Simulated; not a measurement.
**Energy, volume and coordination in Li₂ScS₂**

Method: DFT PBE, scalar-relativistic, plane waves, PAW. All cells share a 420 eV cutoff and Γ-centred k meshes spaced at most about 0.3 Å⁻¹ (about 0.25 or finer for metals, 2π included). No spin polarisation.

These are static total energies at zero pressure. Rows are sorted by volume; energies count from the lowest form computed. Coordination counts S atoms around Li and Sc (those within 1.25 times the shortest such distance or 1.15 times the sum of covalent radii).

| row | form | source | atoms | coordination | V (Å³/atom) | gap on mesh (eV) | ΔE (meV/atom) |
| --- | --- | --- | --- | --- | --- | --- | --- |
| 1 | P-3m1 | invented | 5 | Li 4, Sc 6 | 16.2 | 0 | 0 |
| 2 | R-3m | invented | 5 | Li 4, Sc 6 | 16.3 | 0 | ? |
| 3 | Immm | invented | 5 | Li 4, Sc 4 | 20.1 | 0 | 130 |
| 4 | P-3m1 | invented | 5 | Li 3, Sc 6 | 20.8 | 0 | 101 |
| 5 | R-3m | invented | 5 | Li 3, Sc 6 | 21.1 | 0 | 60 |

The cell of row 2:

```cif
data_structure
_symmetry_space_group_name_H-M 'R-3m:H'
_symmetry_Int_Tables_number 166
_cell_length_a 3.6803
_cell_length_b 3.6803
_cell_length_c 20.8980
_cell_angle_alpha 90.000
_cell_angle_beta 90.000
_cell_angle_gamma 120.000
_cell_volume 245.13
loop_
_atom_site_label
_atom_site_type_symbol
_atom_site_symmetry_multiplicity
_atom_site_Wyckoff_symbol
_atom_site_fract_x
_atom_site_fract_y
_atom_site_fract_z
_atom_site_occupancy
Li1 Li 6 c 0.33333 0.66667 0.03578 1
Sc1 Sc 3 b 0.33333 0.66667 0.16667 1
S1 S 6 c 0.00000 0.00000 0.24502 1
```

Q: Estimate the missing energy, and say where the row ranks.

A: 98 meV/atom, which puts it above row 5 and level, within the accuracy, with row 4. Counting S atoms around Li and Sc, row 2 and the lowest form (row 1) both have Li 4, Sc 6.

An observed structure of this formula, if there is one, may be missing.

The k mesh leaves some 4 meV/atom of noise in the energy of each metallic cell. No dispersion correction is applied, so the spacing and binding between layers, chains or molecules are poorly described (R-3m at 21.1 Å³/atom, P-3m1 at 20.8 Å³/atom), and this can change margins and order among such cells. In P-3m1 at 16.2 Å³/atom, R-3m at 21.1 Å³/atom, R-3m at 16.3 Å³/atom, P-3m1 at 20.8 Å³/atom, Immm an odd number of electrons in the primitive cell allows no gap without spin; a larger cell or a magnetic state could open one. A magnetic state wasn't ruled out in cells without spin, among them P-3m1 at 16.2 Å³/atom, R-3m at 21.1 Å³/atom, R-3m at 16.3 Å³/atom, P-3m1 at 20.8 Å³/atom, Immm. Cells relaxed within their symmetry can be saddle points. Some structure types and database cells were kept out of the candidates from the start, so a known form may be missing.
